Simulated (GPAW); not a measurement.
Input of a GPAW 26.7.0 run:

run.py

```python
from ase import Atoms
from ase.dft.bandgap import bandgap
from ase.io import write
from ase.units import GPa
from gpaw import GPAW, PW

atoms = Atoms(['Cu', 'O'],
              cell=[[0.0, 2.32725273, 2.32725273],
                    [2.32725273, 0.0, 2.32725273],
                    [2.32725273, 2.32725273, 0.0]],
              scaled_positions=[[0.0, 0.0, 0.0],
                                [0.25, 0.25, 0.25]],
              pbc=True)

calc = GPAW(mode=PW(800),
            xc='PBE',
            kpts={'size': (10, 10, 10), 'gamma': True},
            occupations={'name': 'fermi-dirac', 'width': 0.05},
            nbands=19,
            convergence={'density': 1e-05, 'energy': 1e-05},
            maxiter=150,
            txt='gpaw.txt')
atoms.calc = calc
energy = atoms.get_potential_energy()
forces = atoms.get_forces()
stress = atoms.get_stress()
calc.write('gs.gpw')
write('result.traj', atoms)
print(f'Energy: {energy:.6f} eV')
print('Forces (eV/A):')
print(forces.round(4))
print('Stress (GPa):', (stress / GPa).round(3))
print('Fermi level:', round(calc.get_fermi_level(), 4), 'eV')
print(f'Gap: {bandgap(calc)[0]:.4f} eV, direct: {bandgap(calc, direct=True)[0]:.4f} eV')

path = atoms.cell.bandpath('GXWKGLUWLK,UX', npoints=80, eps=1e-4)
bs_calc = calc.fixed_density(kpts=path, symmetry='off', nbands=28,
                             convergence={'bands': 'CBM+6.0', 'eigenstates': 1e-6}, txt='bands.txt')
bs = bs_calc.band_structure()
bs.write('bs.json')
print(f'Gap on the path: {bandgap(bs_calc)[0]:.4f} eV')
```

Potentials or basis: GPAW PAW data sets (gpaw-data 1.2.1), pw.

Launch:

```console
$ OMP_NUM_THREADS=1 python run.py
```

Predict the pressure.

-8.5 GPa.

Predict the band gap along the path.

none (metal or under the smearing width).

Levels at the corners of the path, in eV from the Fermi level:
| point | band 5 | band 6 | band 7 | band 8 | band 9 | band 10 |
| --- | --- | --- | --- | --- | --- | --- |
| Γ | -1.83 | -1.83 | 0.72 | 0.72 | 0.72 | 0.89 |
| X | -2.03 | -1.64 | -1.28 | -1.01 | -1.01 | 5.78 |
| W | -1.94 | -1.89 | -1.53 | -1.37 | -0.55 | 7.48 |
| K | -2.13 | -1.75 | -1.51 | -0.99 | -0.62 | 7.03 |
| Γ | -1.83 | -1.83 | 0.72 | 0.72 | 0.72 | 0.89 |
| L | -1.73 | -1.73 | -1.65 | 0.00 | 0.00 | 5.82 |
| U | -2.13 | -1.75 | -1.51 | -0.99 | -0.62 | 7.03 |
| W | -1.94 | -1.89 | -1.53 | -1.37 | -0.55 | 7.48 |
| L | -1.73 | -1.73 | -1.65 | 0.00 | 0.00 | 5.82 |
| K | -2.13 | -1.75 | -1.51 | -0.99 | -0.62 | 7.03 |
| U | -2.13 | -1.75 | -1.51 | -0.99 | -0.62 | 7.03 |
| X | -2.03 | -1.64 | -1.28 | -1.01 | -1.01 | 5.78 |

Caveat: with this Cu data set, volumes or pressures lay over 1.5 % or 2 GPa off other programs in two to four cells of ten; an odd number of electrons without spin polarisation forces a metal; a magnetic or distorted state may lie lower; the run has no spin polarisation; semilocal functionals often make such compounds metallic where correlation or magnetic order opens a gap, which also shifts bond lengths.

Run time: the PBE band structure behind this (2 atoms in its input) took 44 s of wall time on one thread of Arm Neoverse V2. The host was shared, so the time is rough.
